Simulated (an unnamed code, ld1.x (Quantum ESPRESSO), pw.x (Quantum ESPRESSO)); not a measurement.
**From atom to crystal: PAW potential for Cs**

- Element: Cs (Z = 55)
- Generator: ld1.x (Quantum ESPRESSO) 7.5
- Type: PAW
- Functional: PBE
- Relativity: scalar-relativistic
- Frozen core: [Kr] 4d10
- Valence charge: 9
- Reference configuration: 5s2 5p6 5d0 6s1 6p0
- Partial waves: 5s (bound): rcut 2.70, rcutus 3.20 bohr; 6s (bound): rcut 2.70, rcutus 3.20 bohr; 5p (bound): rcut 3.15, rcutus 4.15 bohr; 6p (bound, empty): rcut 3.15, rcutus 4.15 bohr; 5d (bound, empty): rcut 3.50, rcutus 4.60 bohr; 5d channel at 0.45 Ry: rcut 3.50, rcutus 4.60 bohr
- Local potential: all-electron potential smoothed inside 3.15 bohr (lloc = -2)
- Core correction: Bessel-smoothed model core inside 3.20 bohr
- Augmentation charge: BESSEL, radius 2.60 bohr

Crystal test: diamond Cs in pw.x 7.5, no spin, 8³ k-points, Fermi–Dirac smearing 0.01 Ry, cutoffs 40/320 Ry. The reference is all-electron LAPW (unnamed code) with the same functional, mesh and smearing; V0 and B0 come from Birch–Murnaghan fits to the pressures at five volumes. Errors are pseudo minus all-electron; Δ is the rms difference of the E(V) curves that follow from these fits, minima aligned, over ±6 % about the mean V0. Mesh and smearing are coarse, so the numbers serve the comparison and aren't converged zero-temperature values; the lattice is a test structure that the element need not adopt.

| V (Å³/atom) | P all-electron (GPa) | P pseudo (GPa) |
| --- | --- | --- |
| 178.799 | 0.03 | 0.02 |
| 183.505 | 0.01 | 0.01 |
| 188.210 | -0.00 | -0.01 |
| 192.915 | -0.02 | -0.02 |
| 197.620 | -0.03 | -0.04 |

All-electron: a0 = 11.452 Å (V0 = 187.74 Å³/atom), B0 = 0.6 GPa.

Pseudopotential: mean pressure error (GPa): -0.01; a0 (Å): 11.398; a0 error (%): -0.47; B0 error (%): +2.1; Δ (meV/atom): 0.4. Atomic configuration tests: test run stopped at test 6 of 7 (negative rho).

Task: At the middle volume, how do free energy and pressure move when the wave cutoff is lowered (ecutrho held at 320 Ry)?

Result:

```tsv
cutoff (Ry)	shift of F (meV/atom)	shift of P (GPa)
18	+0.5	-0.00
24	+0.2	-0.00
32	+0.0	-0.00
```

The run at the middle volume (29 k-points, 16 iterations) took about 2.7 min on one core of a shared host (Neoverse-V2, 96 threads, 742 GiB, load 32).
